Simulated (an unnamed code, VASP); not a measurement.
## GaAs: VASP beside the unnamed code

INCAR

```
SYSTEM = GaAs
PREC = Accurate ; ENCUT = 520
EDIFF = 1E-7 ; ISMEAR = -1
SIGMA = 0.02 ; LREAL = .FALSE.
LASPH = .TRUE. ; NELM = 100
ALGO = Normal ; ISIF = 2
LWAVE = .FALSE. ; LCHARG = .TRUE.
GGA = PE ; LELF = .TRUE.
LVHAR = .TRUE. ; NBANDS = 16
```

KPOINTS

```
Automatic mesh
0
G
  8 8 8
  0 0 0
```

POSCAR

```
GaAs
1.0
    0.0566617019      2.8330850941      2.8330850941
    2.8330850941      0.0566617019      2.8330850941
    2.8897467960      2.8897467960      0.0000000000
Ga As
1 1
Direct
    0.0026018225      0.0026018225     -0.0026018225
    0.2473981775      0.2473981775      0.2526018225
```

Input for the unnamed code:

```yaml
crystal:
  lattice:
    - [0.0566617019, 2.8330850941, 2.8330850941]
    - [2.8330850941, 0.0566617019, 2.8330850941]
    - [2.889746796, 2.889746796, 0.0]
  atoms:
    - { symbol: Ga, position: [0.0026018225, 0.0026018225, -0.0026018225] }
    - { symbol: As, position: [0.2473981775, 0.2473981775, 0.2526018225] }
kpoints:
  mp_grid: { grid: [8, 8, 8] }
  band_path:
    path:
      - [0.0, 0.0, 0.0]
      - [-0.5, -0.5, 0.0]
      - [-0.375, -0.375, 0.25]
      - [-0.375, 0.0, 0.375]
      - [0.0, 0.0, 0.5]
      - [-0.5, -0.25, 0.25]
    npoints: 1
hamiltonian:
  xc: pbe
scf:
  occupations: { method: fermi_dirac, width: 0.02 }
  n_extra_bands: 4
output:
  forces: true
  stress: true
  eigenvalues: true
```

Change from the starting cell: shear_xy strain +4.0%.

Alike in both runs: task single point; functional PBE; k mesh 8 × 8 × 8; occupations fermi-dirac, width 0.02 eV; no spin polarisation.

|  | VASP | unnamed code |
| --- | --- | --- |
| version | VASP 6.6.1 | unnamed code |
| potentials or method | VASP PAW PBE potentials, release 64 (Ga_d, As) | plane waves, PAW |
| plane-wave cutoff (eV) | 520 | 420 |
| valence electrons in the cell | 18 | 28 |

```csv
,VASP,unnamed code,unnamed code less VASP
pressure (GPa),3.0,2.8,-0.19
largest component of the traceless stress (GPa),2.27,2.27,-0.002
rms of the force components (eV/Å),0.018,0.017,-0.0010
```

Atom by atom the forces differ by 0.001 eV/Å (rms over components). The two sets of potentials don't hold the same shells in valence.

Run times:

|  | VASP | unnamed code |
| --- | --- | --- |
| wall time | not given | 9.7 s |
| run on | 1 core | 2 threads |
| processor | Intel Xeon 6975P-C (Granite Rapids) | not recorded |
| launch command | `mpirun -np 1 vasp_std > vasp.out` | `dft run input.yaml --threads 2 --pin off --max-ram 2211MiB --backend cpu --events-out ev --progress --plain --runs-dir out` |

Each time is that of a single run on a shared host, so it is rough. A time includes anything else that the run computed. The unnamed code was a development build. These times show the scale of the cost.
